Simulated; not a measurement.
# Two states of SrCoF$_{3}$

```yaml
crystal:
  lattice:
    - [3.99724, 0.01474, 0.00037]
    - [0.01474, 4.01497, 0.01091]
    - [0.00037, 0.01091, 4.02571]
  atoms:
    - { symbol: Sr, position: [0.93170, 0.01463, 0.01896] }
    - { symbol: F, position: [0.97020, 0.57952, 0.51616] }
    - { symbol: F, position: [0.52448, 0.01895, 0.48321] }
    - { symbol: F, position: [0.47991, 0.50076, 0.00428] }
    - { symbol: Co, position: [0.48797, 0.47313, 0.47099] }
```

Single point with PBE, with U_eff = 3.4 eV on Co d (atomic projectors). Cutoff 420 eV, PAW datasets, 5×5×5 (shifted by 0, 0.5, 0 steps) k mesh, fermi-dirac filling (width 0.1 eV).

State A: no moments (no spin polarisation). State B: Co5 up (collinear spin).

Task: Which state is lower, and how do they differ?

Result: State B is lower by 389.9 meV an atom at zero smearing; in free energy at this smearing B lies -379.9 meV an atom from A.

```tsv
state	free energy (meV/atom)	largest moment in a small sphere (μB)	net moment (μB/cell)	gap on mesh (eV)	pressure (GPa)	largest force (eV/Å)
A	379.9	0.00	0.00	metal	11.9	2.99
B	0.0	1.69	2.01	0.20	15.6	3.67
```

Origin: a cell with a point defect, so it need not be a known compound. Caveats: another magnetic order, which this cell may not hold, can open a gap; the k mesh is coarse if the cell is a metal; atoms or cell far from equilibrium; the gap is not wide against the smearing.

Of two timed runs behind this (inputs of 5 atoms), the shorter needed 41 s of wall time and the longer 47 s, on one thread (processor not recorded). The program was a development build.
